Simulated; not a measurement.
## Structures of H3Pt: which is lowest?

Plane-wave DFT with scalar-relativistic PAW potentials, cutoff 420 eV, Γ-centred meshes chosen by cell and gap, Gaussian smearing with energies taken to zero width. Every cell was relaxed (cell and atoms) in a run of its own, within the symmetry of its start. Functional: PBE.

Relaxed structures (starts from databases or built by putting these elements on another compound's sites):
A. Pm-3m, 4 atoms in the computed cell, a = 2.961 Å; sites (symmetry × multiplicity) H 4/mm.m × 3, Pt m-3m × 1; start: built
B. Fm-3m, 4 atoms in the computed cell, a = 4.740 Å; sites (symmetry × multiplicity) H -43m × 8 + m-3m × 4, Pt m-3m × 4; start: built

**Question.** Rank them by energy. Could pressure change the order?

**Answer.**
| structure | group | E − E(lowest) (meV/atom) | V (Å³/atom) | gap on mesh (eV) |
| --- | --- | --- | --- | --- |
| A | Pm-3m | 0.0 | 6.49 | 0.00 |
| B | Fm-3m | 378 | 6.66 | 0.00 |

A is lowest, 378 meV/atom under B. The lowest is also the densest of these, so pressure wouldn't bring one of the others in at first order. Other structures may lie lower than all of these, and vibrations aren't counted.

Spin-orbit coupling is left out, which matters for the bands of heavy elements.

Of two timed runs behind this (PBE cell relaxation; inputs of 4 atoms), the shorter needed 3.9 s of wall time and the longer 6.6 s, on one thread of Intel Xeon 6975P-C (Granite Rapids). Launch command: `dft run input.yaml --threads 1 --pin off --max-ram 2560MiB --backend cpu --events-out ev --progress --plain --runs-dir out`. The hosts were shared, and the program was a development build.
